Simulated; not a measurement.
# BaO: the cost of one run

Method: DFT PBEsol, scalar-relativistic, plane waves, PAW.

1 further run of the same task is left out (set aside as unsound or not needed).

## 1. The starting structure

It takes space group Fm-3m (No. 225, cubic). Conventional cell: a = 5.490 Å, b = 5.490 Å, c = 5.490 Å, α = 90.00°, β = 90.00°, γ = 90.00°. Around Ba (site symmetry m-3m) lie 6 O at 2.75 Å. O (site symmetry m-3m) is surrounded by 6 Ba at 2.75 Å.

As a file:

```cif
data_structure
_symmetry_space_group_name_H-M 'P 1'
_symmetry_Int_Tables_number 1
_cell_length_a 3.8823
_cell_length_b 3.8823
_cell_length_c 9.5097
_cell_angle_alpha 90.000
_cell_angle_beta 90.000
_cell_angle_gamma 120.000
_cell_volume 124.13
loop_
_atom_site_label
_atom_site_type_symbol
_atom_site_fract_x
_atom_site_fract_y
_atom_site_fract_z
_atom_site_occupancy
Ba1 Ba 0.00000 0.00000 0.00000 1
O1 O 0.66667 0.33333 0.16667 1
Ba2 Ba 0.33333 0.66667 0.33333 1
O2 O 0.00000 0.00000 0.50000 1
Ba3 Ba 0.66667 0.33333 0.66667 1
O3 O 0.33333 0.66667 0.83333 1
```


This cell was relaxed beforehand with the same method: volume 20.69 Å³/atom, gap on the mesh 1.93 eV.

## 2. The stacking ABCACB

Close-packed layers are stacked in the order given (letters for the first element, the second between them) and fully relaxed; h and k in a name mark layers with hexagonal and cubic surroundings. Energies count from the base stacking, -3213.0444 eV an atom.

The cell holds 6 Ba, 6 O: a = 3.882 Å, b = 3.882 Å, c = 19.019 Å, α = 90.00°, β = 90.00°, γ = 120.00°.

## 3. Relaxation

input.yaml

```yaml
crystal:
  lattice:
    - [3.8823200253, 0.0, 0.0]
    - [-1.9411600126, 3.3621877675, 0.0]
    - [0.0, 0.0, 19.0193899256]
  atoms:
    - { symbol: Ba, position: [0.0, 0.0, 0.0] }
    - { symbol: O, position: [0.6666666667, 0.3333333333, 0.0833333333] }
    - { symbol: Ba, position: [0.3333333333, 0.6666666667, 0.1666666667] }
    - { symbol: O, position: [0.0, 0.0, 0.25] }
    - { symbol: Ba, position: [0.6666666667, 0.3333333333, 0.3333333333] }
    - { symbol: O, position: [0.3333333333, 0.6666666667, 0.4166666667] }
    - { symbol: Ba, position: [0.0, 0.0, 0.5] }
    - { symbol: O, position: [0.3333333333, 0.6666666667, 0.5833333333] }
    - { symbol: Ba, position: [0.6666666667, 0.3333333333, 0.6666666667] }
    - { symbol: O, position: [0.0, 0.0, 0.75] }
    - { symbol: Ba, position: [0.3333333333, 0.6666666667, 0.8333333333] }
    - { symbol: O, position: [0.6666666667, 0.3333333333, 0.9166666667] }
basis:
  ecutwfc: 420
kpoints:
  mp_grid: { grid: [9, 9, 2] }
hamiltonian:
  xc: pbesol
scf:
  occupations: { method: gaussian, width: 0.02 }
output:
  forces: true
  stress: true
  eigenvalues: true
  populations: true
relax:
  adjacent_minimum: "off"
  f_tol: 0.01
  max_steps: 45
  cell: { stress_tol: 0.05 }
```

Launch:

```bash
dft run input.yaml --threads 1 --pin off --max-ram 2560MiB --backend cpu --events-out ev --progress --plain --runs-dir out
```

**Question.** How long does this run take on 1 thread of Intel Xeon Platinum 8259CL at 2.50GHz (Skylake/Cascade Lake), shared host, and how much memory does it need?

About 4 min, with a peak of 0.75 GiB.
